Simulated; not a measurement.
**SnO2 monolayer (2H): modes against biaxial strain in the plane of the sheet**

Aim: how do the optical modes of SnO2 monolayer (2H) shift and split under this strain?

Method: DFT PBE, scalar-relativistic, plane waves, PAW; PAW set soft_1.

## (1) The structure

The cell holds 3 atoms: 1 Sn and 2 O. Its edges and angles: a = 3.320 Å, b = 3.320 Å, c = 28.700 Å, α = 90.0°, β = 90.0°, γ = 120.0°. Vacuum lies along c. The height across the vacuum is the one that the program set for its solve, not the one typed.

## (2) Relaxation

Harmonic phonons are second derivatives at a point where the forces vanish, and they are wanted at zero stress, so atoms and cell are relaxed first. The program lengthens the typed cell of 20.0 Å along the normal to 28.7 Å, as its cut-off of the electrostatics needs, and moves no atom.

File input.yaml:

```yaml
crystal:
  lattice:
    - [3.32, 0.0, 0.0]
    - [-1.66, 2.8752, 0.0]
    - [0.0, 0.0, 20.0]
  atoms:
    - { symbol: Sn, position: [0.333333, 0.666667, 0.5] }
    - { symbol: O, position: [0.666667, 0.333333, 0.56125] }
    - { symbol: O, position: [0.666667, 0.333333, 0.43875] }
  periodic: [true, true, false]
kpoints:
  mp_grid: { grid: [15, 15, 1] }
hamiltonian:
  xc: pbe
  pseudopotentials: { kind: paw, paw: { folder: soft_1 } }
scf:
  occupations: { method: gaussian, width: 0.1 }
output:
  forces: true
  stress: true
  eigenvalues: true
  write_density: true
  write_potential: true
  elf: true
  volumetric_format: npy
relax:
  adjacent_minimum: "off"
  f_tol: 0.005
  max_steps: 80
  cell: { stress_2d_tol: 0.02 }
```

On the command line:

```
$ dft run input.yaml --threads 4 --pin off --max-ram 16384MiB --backend cpu --events-out ev --progress --plain --runs-dir out
```

Numbers of over 12 decimals in the logs are rounded to 6 here.

The log of the run:

```text
Warning: crystal.periodic: the lattice vector that does not repeat stood 0.000° off the slab's normal, 20.000 Å along it as the deck builds it. The run solves the slab on a vector along the normal, 28.700 Å long, with every atom where it was (on the deck's vector they left 17.55 Å outside them, and the widest stretch free of ions among them is 1.23 Å). A fractional position that the run reports is one of the run's ce [...]
Warning: the atoms were moved onto the symmetric positions of the space group found under crystal.symmetry.tolerance 1.0e-5 (fractional; no operation is sought that the atoms, as they stand in a round, miss by more than twice it, and no atom is moved by as much as it), and the run uses the moved positions. Before a round's move an operation carried an atom to 4.43e-6 Å from where it should land, the largest such dist [...]
crystal.periodic: the lattice vector that does not repeat stood 0.000° off the slab's normal, 20.000 Å along it as the deck builds it. The run solves the slab on a vector along the normal, 28.700 Å long, with every atom where it was (on the deck's vector they left 17.55 Å outside them, and the widest stretch free of ions among them is 1.23 Å). A fractional position that the run reports is one of the run's cell, which [...]
Engine: dft, aarch64-unknown-linux-gnu
Pseudopotentials: kind: paw
Pseudopotential: Sn, paw, valence charge 14, recommended cutoff 420 eV (normal), soft_1/Sn.paw
Pseudopotential: O, paw, valence charge 6, recommended cutoff 420 eV (normal), soft_1/O.paw
Functional definition: PBE
  parameter kappa = 0.804
  parameter beta = 0.066725
  exchange = pbe_x(kappa = kappa, mu = beta*pi^2/3)
  correlation = pbe_c(beta = beta)
Crystal: 3 atoms, lattice volume = 273.961 Å³
Basis set: ecut = 420 eV, 5447 PW (Γ), exchange–correlation on 48×48×384 points (8 copies of the dense FFT grid, shifted against one another)
Bands: 17, of which v1, the nominal top of the filled ones, is band 13 counted from 1 (12 counted from 0)
Symmetry: 12 space group operations
Space group: P-6m2 (ITA 187), of the structure as read, at distance tolerance 6.5e-5 Å
k-points: 27 of 225 (time reversal used)
Non-local potential: Sn, projectors of the file, l = 0: 2, l = 1: 2, l = 2: 2, l = 3: 1
Non-local potential: O, projectors of the file, l = 0: 2, l = 1: 2, l = 2: 1
PAW form: soft (Blöchl's): semilocal exchange-correlation on the pseudo side does not see the compensation charge
PAW one-centre angular grid: Sn, 590 points (default); XC on 64 Gauss nodes
PAW one-centre angular grid: O, 110 points (default); XC on 64 Gauss nodes
Initial density: superposition of atomic densities (neutral atoms: chi_scale 0, normalization atom)
Initial wavefunctions: pseudopotential atomic-orbital guess
Functional: x = pbe(κ = 0.804, μ = 0.219515), c = pbe(β = 0.066725)
SCF iter   1: F=—  HF=-7159.805420 eV  |F-HF|=—  |Δ(HF+E_count)|=         —  Δρ=5.85e-2  dr2=1.22e1  ethr=3.10e-3  ⟨swp⟩=9.2  Hψ=3349  notcnv=0
preconditioner: auto → none  [insulator: Δε(μ)=1.614 eV  Ē_g=17.567 eV  σ=0.100 eV  W_gap=1.00  n_scr=16 (ndim 8)  ℏωp=11.4 eV  f_vac=0.800  D(μ)=0.00/eV (n_scr^D=0)  ε∞_Penn≈1.4]
SCF iter   2: F=—  HF=-7158.680015 eV  |F-HF|=—  |Δ(HF+E_count)|=    1.13e0  Δρ=5.87e-2  dr2=8.17e0  ethr=3.10e-3  ⟨swp⟩=5.6  Hψ=1832  notcnv=0
preconditioner: auto → LDOS  [insulator: Δε(μ)=0.262 eV  Ē_g=17.814 eV  σ=0.100 eV  W_gap=0.59  n_scr=16 (ndim 8)  ℏωp=11.4 eV  f_vac=0.808  D(μ)=3.30/eV (n_scr^D=12)  ε∞_Penn≈1.4  β→1.0]
SCF iter   3: F=—  HF=-7156.727032 eV  |F-HF|=—  |Δ(HF+E_count)|=    1.95e0  Δρ=6.00e-3  dr2=7.12e-2  ethr=3.10e-3  ⟨swp⟩=5.4  Hψ=1709  notcnv=0
SCF iter   4: F=—  HF=-7156.719180 eV  |F-HF|=—  |Δ(HF+E_count)|=   7.85e-3  Δρ=1.69e-3  dr2=6.96e-3  ethr=2.74e-4  ⟨swp⟩=3.6  Hψ=1236  notcnv=0
SCF iter   5: F=—  HF=-7156.717262 eV  |F-HF|=—  |Δ(HF+E_count)|=   1.92e-3  Δρ=4.18e-4  dr2=4.58e-4  ethr=2.68e-5  ⟨swp⟩=2.9  Hψ=853  notcnv=0
SCF iter   6: F=—  HF=-7156.717251 eV  |F-HF|=—  |Δ(HF+E_count)|=   1.13e-5  Δρ=1.05e-4  dr2=2.86e-5  ethr=1.76e-6  ⟨swp⟩=3.1  Hψ=1044  notcnv=0
SCF iter   7: F=—  HF=-7156.717223 eV  |F-HF|=—  |Δ(HF+E_count)|=   2.74e-5  Δρ=4.63e-5  dr2=4.86e-6  ethr=1.10e-7  ⟨swp⟩=3.0  Hψ=1033  notcnv=0
SCF iter   8: F=—  HF=-7156.717223 eV  |F-HF|=—  |Δ(HF+E_count)|=   4.26e-7  Δρ=7.85e-6  dr2=1.56e-7  ethr=1.87e-8  ⟨swp⟩=3.0  Hψ=960  notcnv=0
SCF iter   9: F=-7156.717223 eV  HF=-7156.717223 eV  |F-HF|=9.70e-9  |Δ(HF+E_count)|=   2.07e-7  Δρ=9.05e-7  dr2=1.88e-9  ethr=3.85e-10  ⟨swp⟩=21.4  Hψ=5392  notcnv=0
SCF 1 converged in 9 iterations: F = -7156.717223 eV  dr2 = 1.88e-9
  greatest PAW one-centre occupation: 0.994 electrons in one spin orbital (limit 2), on the Sn atom at site 0 (counted from 0), in its partial waves of l = 2
relax step   1: F+E_penalty+E_count = -7156.71722296 eV  Δ(F+E_penalty+E_count) = +0.000e0 eV  max|allowed force component| = 1.490e-1 eV/Å  Δτ_max = 0.0000 Å  P = -9.928 N/m  Ω = 273.961 Å³  fix = [c, alpha, beta]  reactions: c -0.000 N/m  (9 SCF iters, dr2 threshold 1.00e-7 eV, accepted)
Crystal: 3 atoms, lattice volume = 247.851 Å³
Basis set: ecut = 420 eV, 4811 PW (Γ), exchange–correlation on 48×48×384 points (8 copies of the dense FFT grid, shifted against one another)
Initial density: handed on by an earlier stage of this run
Initial wavefunctions: those handed on with the density
iter 1 solved again at ethr=1.84e-4 eV; its pass at ethr=3.10e-3 eV (dr2=4.80e-2 eV) is discarded
SCF iter   1: F=—  HF=-7157.069557 eV  |F-HF|=—  |Δ(HF+E_count)|=         —  Δρ=4.26e-3  dr2=4.82e-2  ethr=1.84e-4  ⟨swp⟩=2.3  Hψ=4120  notcnv=0
preconditioner: auto → none  [insulator: Δε(μ)=0.777 eV  Ē_g=18.174 eV  σ=0.100 eV  W_gap=1.00  n_scr=16 (ndim 8)  ℏωp=12.0 eV  f_vac=0.806  D(μ)=0.00/eV (n_scr^D=0)  ε∞_Penn≈1.4]
SCF iter   2: F=—  HF=-7157.065168 eV  |F-HF|=—  |Δ(HF+E_count)|=   4.39e-3  Δρ=3.64e-3  dr2=2.40e-2  ethr=1.84e-4  ⟨swp⟩=2.5  Hψ=837  notcnv=0
SCF iter   3: F=—  HF=-7157.059718 eV  |F-HF|=—  |Δ(HF+E_count)|=   5.45e-3  Δρ=1.17e-3  dr2=1.81e-3  ethr=9.24e-5  ⟨swp⟩=3.0  Hψ=955  notcnv=0
SCF iter   4: F=—  HF=-7157.059666 eV  |F-HF|=—  |Δ(HF+E_count)|=   5.21e-5  Δρ=2.37e-4  dr2=4.96e-5  ethr=6.95e-6  ⟨swp⟩=3.1  Hψ=1091  notcnv=0
SCF iter   5: F=—  HF=-7157.059689 eV  |F-HF|=—  |Δ(HF+E_count)|=   2.31e-5  Δρ=3.72e-5  dr2=1.60e-6  ethr=1.91e-7  ⟨swp⟩=3.8  Hψ=1115  notcnv=0
SCF iter   6: F=-7157.059690 eV  HF=-7157.059690 eV  |F-HF|=1.62e-7  |Δ(HF+E_count)|=   1.24e-6  Δρ=1.16e-5  dr2=1.20e-7  ethr=1.15e-9  ⟨swp⟩=23.3  Hψ=6114  notcnv=0
SCF 2 converged in 6 iterations: F = -7157.059690 eV  dr2 = 1.20e-7
[...]
SCF iter   6: F=—  HF=-7156.528005 eV  |F-HF|=—  |Δ(HF+E_count)|=   7.63e-5  Δρ=4.28e-5  dr2=3.00e-6  ethr=3.03e-7  ⟨swp⟩=3.0  Hψ=961  notcnv=0
SCF iter   7: F=-7156.528004 eV  HF=-7156.528004 eV  |F-HF|=1.43e-7  |Δ(HF+E_count)|=   7.30e-7  Δρ=7.37e-6  dr2=8.79e-8  ethr=1.15e-9  ⟨swp⟩=26.7  Hψ=7291  notcnv=0
SCF 3 converged in 7 iterations: F = -7156.528004 eV  dr2 = 8.79e-8
  greatest PAW one-centre occupation: 0.996 electrons in one spin orbital (limit 2), on the Sn atom at site 0 (counted from 0), in its partial waves of l = 2
relax step   3: F+E_penalty+E_count = -7156.52800398 eV  Δ(F+E_penalty+E_count) = +5.317e-1 eV  max|allowed force component| = 4.001e0 eV/Å  Δτ_max = 0.1730 Å  P = +12.302 N/m  Ω = 223.069 Å³  energy of the carried Pulay correction = +1.660e-2 eV  fix = [c, alpha, beta]  (7 SCF iters, dr2 threshold 3.00e-7 eV, rejected (line search))
[...]
relax step   4: F+E_penalty+E_count = -7157.15446229 eV  Δ(F+E_penalty+E_count) = -9.477e-2 eV  max|allowed force component| = 2.212e-1 eV/Å  Δτ_max = 0.0615 Å  P = -0.318 N/m  Ω = 240.433 Å³  energy of the carried Pulay correction = +1.057e-2 eV  fix = [c, alpha, beta]  reactions: c -0.000 N/m  (11 SCF iters, accepted)
[...]
relax step   5: F+E_penalty+E_count = -7157.15745780 eV  Δ(F+E_penalty+E_count) = -2.996e-3 eV  max|allowed force component| = 7.181e-3 eV/Å  Δτ_max = 0.0100 Å  P = +0.068 N/m  Ω = 239.250 Å³  energy of the carried Pulay correction = +1.096e-2 eV  fix = [c, alpha, beta]  reactions: c +0.000 N/m  (5 SCF iters, dr2 threshold 3.00e-7 eV, accepted)
[...]
relax step   6: F+E_penalty+E_count = -7157.15743184 eV  Δ(F+E_penalty+E_count) = +2.597e-5 eV  max|allowed force component| = 3.786e-4 eV/Å  Δτ_max = 0.0002 Å  P = +0.016 N/m  Ω = 239.363 Å³  energy of the carried Pulay correction = +1.093e-2 eV  fix = [c, alpha, beta]  reactions: c +0.000 N/m  (5 SCF iters, dr2 threshold 7.40e-9 eV, accepted)
[...]
relax step   7: F+E_penalty+E_count = -7157.15278171 eV  Δ(F+E_penalty+E_count) = +4.650e-3 eV  max|allowed force component| = 7.446e-4 eV/Å  Δτ_max = 0.0000 Å  P = -0.122 N/m  Ω = 239.363 Å³  fix = [c, alpha, beta]  reactions: c -0.000 N/m  stress off target by 1.22e-1 N/m on what of the cell is left free  SCF on the basis re-selected at this cell (its energy is not comparable with the rows above)  (8 SCF iters)
[...]
relax step   8: F+E_penalty+E_count = -7157.15291391 eV  Δ(F+E_penalty+E_count) = -1.322e-4 eV  max|allowed force component| = 3.331e-4 eV/Å  Δτ_max = 0.0001 Å  P = -0.003 N/m  Ω = 239.088 Å³  energy of the carried Pulay correction = +9.517e-5 eV  fix = [c, alpha, beta]  reactions: c -0.000 N/m  (4 SCF iters, dr2 threshold 2.39e-8 eV, accepted)
iter 1 solved again at ethr=1.16e-7 eV; its pass at ethr=3.10e-3 eV (dr2=3.02e-5 eV) is discarded
SCF iter   1: F=—  HF=-7157.152772 eV  |F-HF|=—  |Δ(HF+E_count)|=         —  Δρ=4.68e-6  dr2=1.22e-8  ethr=1.16e-7  ⟨swp⟩=6.9  Hψ=6612  notcnv=0
eigensolver tolerance schedule: the retry pair's looser diagonalisation over-reported the residual by 2466.82 of it (diagonalisation noise at 0.10 of the residual, at the tolerance the schedule requests for it); recorded, not acted on — ethr = c·dr2/N_el stays at c = 1.0e-1
preconditioner: auto → none  [insulator: Δε(μ)=0.650 eV  Ē_g=18.663 eV  σ=0.100 eV  W_gap=1.00  n_scr=16 (ndim 8)  ℏωp=12.2 eV  f_vac=0.810  D(μ)=0.00/eV (n_scr^D=0)  ε∞_Penn≈1.4]
SCF iter   2: F=—  HF=-7157.152803 eV  |F-HF|=—  |Δ(HF+E_count)|=   3.07e-5  Δρ=1.98e-6  dr2=3.44e-9  ethr=4.71e-11  ⟨swp⟩=5.3  Hψ=1601  notcnv=0
SCF iter   3: F=—  HF=-7157.152803 eV  |F-HF|=—  |Δ(HF+E_count)|=   1.39e-9  Δρ=7.77e-7  dr2=4.65e-10  ethr=1.32e-11  ⟨swp⟩=3.3  Hψ=818  notcnv=0
SCF iter   4: F=—  HF=-7157.152803 eV  |F-HF|=—  |Δ(HF+E_count)|=  1.82e-10  Δρ=2.08e-7  dr2=1.08e-10  ethr=1.79e-12  ⟨swp⟩=3.3  Hψ=956  notcnv=0
SCF iter   5: F=—  HF=-7157.152803 eV  |F-HF|=—  |Δ(HF+E_count)|=  3.64e-12  Δρ=8.81e-8  dr2=1.36e-11  ethr=1.00e-12  ⟨swp⟩=1.9  Hψ=666  notcnv=0
SCF iter   6: F=-7157.152803 eV  HF=-7157.152803 eV  |F-HF|=5.46e-12  |Δ(HF+E_count)|=    0.00e0  Δρ=3.66e-8  dr2=2.08e-12  ethr=1.00e-12  ⟨swp⟩=16.6  Hψ=4111  notcnv=0
SCF 9 converged in 6 iterations: F = -7157.152803 eV  dr2 = 2.08e-12
relax step   9: F+E_penalty+E_count = -7157.15280276 eV  Δ(F+E_penalty+E_count) = +1.112e-4 eV  max|allowed force component| = 3.937e-4 eV/Å  Δτ_max = 0.0000 Å  P = -0.005 N/m  Ω = 239.088 Å³  fix = [c, alpha, beta]  reactions: c -0.000 N/m  stress off target by 4.76e-3 N/m on what of the cell is left free  SCF on the basis re-selected at this cell (its energy is not comparable with the rows above)  (6 SCF iters)
basis re-selected at this cell: Δ(F+E_penalty+E_count) = +1.112e-4 eV, ΔP = -0.002 N/m vs the last step (what re-selecting the basis moved, of the pressure what is left beyond the Pulay correction that the steps carried, after the strain that the cell walked since its last selection, with what the two solves' SCF thresholds leave and, on support functions, any second-order correction that the steps lacked; it is no m [...]
WARN: The output density's exchange-correlation potential varies sharply where the density is thin. Do not read a vacuum level from v_tot or v_xc, or from such a field of the output density. On a cell that repeats whose density bears no net charge and no dipole along the vacuum's axis use v_es (v_loc + v_h of the components); under efield.dipole_correction with no amplitude use v_es + v_field, which holds any externa [...]
SCF converged after 6 iterations
Free energy (F): -7157.152803 eV
Harris-Foulkes:  -7157.152803 eV  (|F-HF|=5.46e-12)
Internal energy: -7157.152803 eV  (E = F + TS)
E sigma→0 (E₀):  -7157.152803 eV
Entropy (-TS):   -0.000000 eV (-0.000 meV/atom)
Fermi energy:    -8.110174 eV
--- Per-component energies (eV) ---
  E_band       = -525.917025
  E_kinetic    = 503.439749
  E_local      = -46079.604720  (includes V_loc(G=0)·N_el)
  E_nonlocal   = 249.414224
  E_hartree    = 22737.435717
  E_xc         = -267.488480
  E_vxc        = -261.181817  (∫ρ·V_xc dr)
  E_paw        = -4696.752418  (= ΣΔE_a)
  E_vpaw       = -412.857595  (= ΣTr[D̂ρ^β])
  E_aug_tail   = 0.001687  (compensation charges beyond the density's cutoff)
  E_ewald      = 20396.401439
  E_smearing   = -0.000000  (= −TS)
  E_closure    = -0.000000  (closes the sum)
  Σ components = -7157.152803   (vs F -7157.152803, Δ=0.00e0)
--- Forces (eV/Å), atoms counted from 1 ---
  atom   1  Sn     0.00000000     0.00000000     0.00000000
  atom   2  O      0.00000000    -0.00000000    -0.00039368
  atom   3  O      0.00000000    -0.00000000     0.00039368
  max |Σ_I F_I| component: 1.85e-17 eV/Å
--- 2D stress c σ (N/m, compression-positive) ---
       -0.004755       0.000000       0.000000
        0.000000      -0.004755       0.000000
        0.000000       0.000000       0.000000
  P = ½ c Tr σ = -0.0048 N/m
--- Band table (eV; the first three rows and the last of 27) ---
  k-point 0: bands = [... 9 lower, -9.8232, -9.2641, -9.2641, -9.1263, -7.8015, -2.7604, -0.3422, -0.1031]
  k-point 1: bands = [... 9 lower, -9.8835, -9.4393, -9.2718, -9.0976, -7.5176, -2.5418, -0.2633, -0.0113]
  k-point 2: bands = [... 9 lower, -10.0514, -9.8809, -9.2936, -9.0249, -6.9339, -1.9684, -0.0517, 0.2632]
  k-point 26: bands = [... 9 lower, -11.6917, -11.4613, -10.3730, -8.4516, -3.7964, -3.6211, 1.2365, 1.9065]
--- Relaxed structure (7 steps of the walk, 6 accepted, 2 SCFs on fresh bases) ---
  F+E_penalty+E_count = -7157.15280276 eV   max|allowed force component| = 3.937e-4 eV/Å   (the final SCF, on the basis selected at the relaxed cell)
  cell:  # Å, volume = 239.0884 Å³
    - [3.101509, 0, 0.0]
    - [-1.550754, 2.685985, 0.0]
    - [0.0, 0.0, 28.700000]
  atoms:
    - { symbol: Sn, position: [0.333333, 0.666667, 0.348432] }
    - { symbol: O, position: [0.666667, 0.333333, 0.391298] }
    - { symbol: O, position: [0.666667, 0.333333, 0.305566] }
```

It took 37 s on 4 threads of Arm Neoverse V1, shared host; peak memory 0.57 GiB; 2.4 min of CPU time.

The steps of the relaxation:

| step | energy less that of the first step (eV) | largest force component (eV/Å) | volume (Å³) |
| --- | --- | --- | --- |
| 1 | 0.0000 | 0.1490 | 273.96 |
| 2 | -0.3425 | 1.1153 | 247.85 |
| 3 | 0.1892 | 4.0012 | 223.07 |
| 4 | -0.4372 | 0.2212 | 240.43 |
| 5 | -0.4402 | 0.0072 | 239.25 |
| 6 | -0.4402 | 0.0004 | 239.36 |
| 7* | -0.4356 | 0.0007 | 239.36 |
| 8 | -0.4357 | 0.0003 | 239.09 |
| 9* | -0.4356 | 0.0004 | 239.09 |

Relaxation steps marked * repeat the geometry before them on a plane-wave basis chosen anew for their cell, so energy and pressure can jump there. Relaxation step 3 was tried and not accepted.

The run keeps the 12 symmetry operations that it works with, so distortions that break them were not tested.

```
cell as run  before  after  change
      a (Å)   3.320  3.102  -6.6 %
      b (Å)   3.320  3.102  -6.6 %
```

Final coordinates:

```cif
data_structure
_symmetry_space_group_name_H-M 'P 1'
_symmetry_Int_Tables_number 1
_cell_length_a 3.1015
_cell_length_b 3.1015
_cell_length_c 28.7000
_cell_angle_alpha 90.000
_cell_angle_beta 90.000
_cell_angle_gamma 120.000
_cell_volume 239.09
loop_
_atom_site_label
_atom_site_type_symbol
_atom_site_fract_x
_atom_site_fract_y
_atom_site_fract_z
_atom_site_occupancy
Sn1 Sn 0.33333 0.66667 0.34843 1
O2 O 0.66667 0.33333 0.39130 1
O3 O 0.66667 0.33333 0.30557 1
```

Numbers from this step:

| Property | Result |
| --- | --- |
| gap on the k-mesh | 0.6501 eV |
| area per atom | 2.777 Å² |

Electrostatic potential energy in the ac plane at fractional y = 0.333, with atoms of O within 0.2 Å of it. With pseudopotentials it is smooth inside the atoms' cores, unlike the true potential.

Values in eV, 24 rows by 16 columns, each cell a mean:
```
  0   0   0   0   0   0   0   0   0   0   0   0   0   0   0   0
  0   0   0   0   0   0   0   0   0   0   0   0   0   0   0   0
  0   0   0   0   0   0   0   0   0   0   0   0   0   0   0   0
  0   0   0   0   0   0   0   0   0   0   0   0   0   0   0   0
  0   0   0   0   0   0   0   0   0   0   0   0   0   0   0   0
  0   0   0   0   0   0   0   0   0   0   0   0   0   0   0   0
  0   0   0   0   0   0   0   0   0   0   0   0   0   0   0   0
  0   0   0   0   0   0   0   0   0   0   0   0   0   0   0   0
  0   0   0   0   0   0   0   0   0   0   0   0   0   0   0   0
  0   0   0   0   0   0   0   0   0   0   0   0   0   0   0   0
  0   0   0   0   0   0   0   0   0   0   0   0   0   0   0   0
  0   0   0   0   0   0   0   0   0   0   0   0   0   0   0   0
  0   0   0   0   0   0   0   0   0   0   0   0   0   0   0   0
  0   0  -1  -1  -1   0   0   0  -1  -1  -2  -2  -1  -1   0   0
 -6  -6  -6  -6  -6  -6  -6 -11 -23 -27 -28 -28 -28 -25 -15  -6
-18 -23 -25 -26 -25 -21 -15 -11  -9  -9 -10 -10  -9  -9 -10 -13
 -7  -7  -8  -8  -8  -7  -7 -12 -23 -27 -28 -28 -27 -25 -16  -7
 -1  -1  -1  -1  -1  -1  -1  -1  -1  -3  -5  -5  -4  -2  -1  -1
  0   0   0   0   0   0   0   0   0   0   0   0   0   0   0   0
  0   0   0   0   0   0   0   0   0   0   0   0   0   0   0   0
  0   0   0   0   0   0   0   0   0   0   0   0   0   0   0   0
  0   0   0   0   0   0   0   0   0   0   0   0   0   0   0   0
  0   0   0   0   0   0   0   0   0   0   0   0   0   0   0   0
  0   0   0   0   0   0   0   0   0   0   0   0   0   0   0   0
```
Columns run along a (3.1 Å; values clipped at the 3rd and 97th percentile), rows up along c (28.7 Å). Atoms in or near the plane, at fractional coordinates: O at (0.67, 0.39), O at (0.67, 0.31).

Valence density in the ac plane at fractional y = 0.333, with atoms of O within 0.2 Å of it. It is the smooth field of the valence electrons, not physical close to the nuclei.

Ten steps, logarithmic in the rise over the least value, from '_' (0.0 e/Å³) to '@' (5.5 e/Å³), each cell a mean:
```
________________________________
________________________________
________________________________
________________________________
________________________________
________________________________
________________________________
________________________________
________________________________
________________________________
________________________________
________________________________
________________________________
____________....::--------::::..
--::::::::--==**##@@@@@@@@%%**==
====++++++========++++++++======
----::::----==**##@@@@@@@@%%**++
..__________..::--========--::..
________________________________
________________________________
________________________________
________________________________
________________________________
________________________________
```
Columns run along a (3.1 Å), rows up along c (28.7 Å). Atoms in or near the plane, at fractional coordinates: O at (0.67, 0.39), O at (0.67, 0.31).

(Part 1 of 3 ends here.)

[Logs are printed without paths, hosts, clocks, repeated set-up lines and the standing remarks that a program may print on its own settings, such as how far it seeks lower states.]

[Hosts, paths, dates, database ids (printed as entryN), source tags and the programs' standing remarks are cut or masked in the printed files.]
